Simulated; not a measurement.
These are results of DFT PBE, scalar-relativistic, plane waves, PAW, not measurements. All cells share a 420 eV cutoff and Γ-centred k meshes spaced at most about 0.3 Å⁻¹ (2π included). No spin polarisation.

All energies are static (0 K, no zero-point motion).

Two forms of Sn3Se2S were relaxed alike.

A.

```yaml
crystal:
  lattice:
    - [4.23755, 0.00000, 0.00000]
    - [-2.11877, 3.66982, 0.00000]
    - [0.00000, 0.00000, 10.37232]
  atoms:
    - { symbol: Sn, position: [0.00000, 0.00000, 0.00000] }
    - { symbol: Sn, position: [0.33333, 0.66667, 0.65773] }
    - { symbol: Sn, position: [0.66667, 0.33333, 0.34227] }
    - { symbol: Se, position: [0.66667, 0.33333, 0.82891] }
    - { symbol: Se, position: [0.33333, 0.66667, 0.17109] }
    - { symbol: S, position: [0.00000, 0.00000, 0.50000] }
```

B.

```yaml
crystal:
  lattice:
    - [-2.12070, 2.12070, 8.98490]
    - [2.12070, -2.12070, 8.98490]
    - [2.12070, 2.12070, -8.98490]
  atoms:
    - { symbol: Sn, position: [0.83748, 0.83748, 0.00000] }
    - { symbol: Sn, position: [0.50000, 0.50000, 0.00000] }
    - { symbol: Sn, position: [0.16252, 0.16252, 0.00000] }
    - { symbol: Se, position: [0.66680, 0.66680, 0.00000] }
    - { symbol: Se, position: [0.33320, 0.33320, 0.00000] }
    - { symbol: S, position: [0.00000, 0.00000, 0.00000] }
```

Question: Which placement of the atoms is lower in energy, and by how much?

Answer: A is lower, by 5 meV/atom. The two share one framework of sites and differ in which element sits where. A has Se and S ordered on rock salt sites, space group P-3m1 (No. 164), 26.9 Å³/atom and a gap of 0.41 eV on its mesh; B has Se and S ordered on rock salt sites, space group I4/mmm (No. 139), 26.9 Å³/atom and a gap of 0.14 eV. Counting S or Se atoms around Sn (for each partner element, those within 1.25 times its shortest distance or 1.15 times the sum of covalent radii, where it is the nearest in units of that sum or under 1.3), A and B both have Sn 6. In A, Sn on a site of symmetry -3m is surrounded by 6 Se at 3.02 Å; around Se lie 6 Sn at 3.02 Å; S is surrounded by 6 Sn at 2.94 Å; 1 more site not described. In B, Sn on a site of symmetry 4mm is surrounded by 1 S at 2.92 Å and 5 Se at 3.00–3.07 Å; Se is surrounded by 6 Sn at 3.00–3.07 Å; around S lie 6 Sn at 2.92–3.00 Å; 1 more site not described. Both come from invented guesses.

Kohn–Sham gaps at this level usually fall short of measured ones. Cells relaxed within their symmetry can be saddle points.
